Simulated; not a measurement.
Method: DFT PBE, scalar-relativistic, plane waves, PAW. All cells share a 420 eV cutoff and Γ-centred k meshes spaced at most about 0.3 Å⁻¹ (about 0.25 or finer for metals, 2π included). No spin polarisation.

Each guess is relaxed in cell and atoms at zero pressure, on a coarse mesh first where it starts far from rest and then on a converged one. The steps can't lower the symmetry of the start, but it can rise. Energies are static (0 K, no zero-point motion).

Two unrelaxed guesses for Ca3Zr2N:

A.

```
Ca Zr N
1.0
     3.32311    0.00000    0.00000
     0.00000    3.32311    0.00000
     0.00000    0.00000   10.06116
Ca Zr N
3 2 1
Direct
  0.00000 0.00000 0.83907
  0.00000 0.00000 0.16093
  0.00000 0.00000 0.50000
  0.50000 0.50000 0.32482
  0.50000 0.50000 0.67518
  0.50000 0.50000 0.00000
```

B.

```
Ca Zr N
1.0
     5.33757    0.00000    0.00000
     0.00000    5.33757    0.00000
     0.00000    0.00000    5.02632
Ca Zr N
3 2 1
Direct
  0.00000 0.00000 0.00000
  0.00000 0.50000 0.50000
  0.50000 0.00000 0.50000
  0.00000 0.00000 0.50000
  0.50000 0.50000 0.50000
  0.50000 0.50000 0.00000
```

Question: Do they relax into the same structure? If not, which is lower?

Answer: No. A ends lower, by 1.21 eV/atom. A: P4/mmm at 18.5 Å³/atom → P4/mmm at 23.2 Å³/atom; B: P4/mmm at 23.9 Å³/atom → P4/mmm at 31.4 Å³/atom. Counting Ca or Zr atoms around N (for each partner element, those within 1.25 times its shortest distance or 1.15 times the sum of covalent radii, where it is the nearest in units of that sum or under 1.3), the end of A has N 8 and the end of B has N 2. End of A. Conventional cell: a = 3.089 Å, c = 14.564 Å. Around Ca on a site of symmetry 4mm lie 4 N at 2.55 Å, 1 Ca at 2.63 Å and 4 Ca at 3.09 Å; Zr has 4 Zr at 3.09 Å and 4 Ca at 3.52 Å; around N lie 8 Ca at 2.55 Å and 4 N at 3.09 Å; 1 more site not described. End of B. Conventional cell: a = 6.388 Å, c = 4.611 Å. Ca on a site of symmetry 4/mmm has 2 Zr at 2.31 Å; Zr on its first site is surrounded by 2 Ca at 2.31 Å and 4 Ca at 3.19 Å; around N lie 2 Zr at 2.31 Å; 2 more sites not described.

Ends held by symmetry can be saddle points. Neither end is the lowest form computed: that has space group P-3m1 (No. 164) and lies 176 meV/atom below the better end. Even the lowest of the cells shown lies +0.14 eV/atom against the elements. A magnetic state wasn't ruled out in cells without spin, among them P4/mmm at 23.2 Å³/atom, P4/mmm at 31.4 Å³/atom. Some structure types and database cells were kept out of the candidates from the start, so a known form may be missing.
